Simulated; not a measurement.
Put SiSn₂ in Imma (No. 74): Si on 4e; Sn on 8h. This trial cell of SiSn₂ was written down by chemical analogy.

These are results of DFT PBE, scalar-relativistic, plane waves, PAW, not measurements. Cutoff 420 eV, Γ-centred mesh, Gaussian smearing, no spin polarisation.

Formation energies are uncorrected and refer to the elements' standard structures at the same level. The references include grey tin.

Question: Give the relaxed lattice parameters and positions.

Answer:

Space group Imma (No. 74). a = 4.366 Å, b = 13.279 Å, c = 6.284 Å, α = 90.00°, β = 90.00°, γ = 90.00°
| atom | site | symmetry | x | y | z |
| --- | --- | --- | --- | --- | --- |
| Si | 4e | mm2 | 0.5000 | 0.2500 | 0.6545 |
| Sn | 8h | m.. | 0.0000 | 0.4048 | 0.1067 |

Si has 2 Si at 2.49 Å and 2 Sn at 2.63 Å; Sn is surrounded by 1 Si at 2.63 Å and 3 Sn at 2.83–2.86 Å. Another local minimum with the same sites may exist.

Question: And its energy and gap?

Answer: The energy over the elements is +0.13 eV/atom and the gap on the 8×8×8 mesh of the 6-atom cell is 0 eV (the bands overlap slightly). It can't be a ground state, since the elements alone are lower.

The last run used Gaussian smearing of 0.10 eV. The zero gap may come from the functional, which often closes small gaps. A structure relaxed within its symmetry needn't be a true minimum. Another cell of the same search, in P-3m1, lies 15 meV/atom lower, so this cell isn't the stable form at this level.

Time and hardware: 3 of the runs behind this (PBE cell relaxation; inputs of 6 atoms) took 39 s to 2.7 min of wall time each, on one thread of Intel Xeon Platinum 8488C (Sapphire Rapids). Launch command: `dft run input.yaml --threads 1 --pin off --max-ram 2560MiB --backend cpu --events-out ev --progress --plain --runs-dir out`. The hosts were shared with other jobs. The program was a development build.
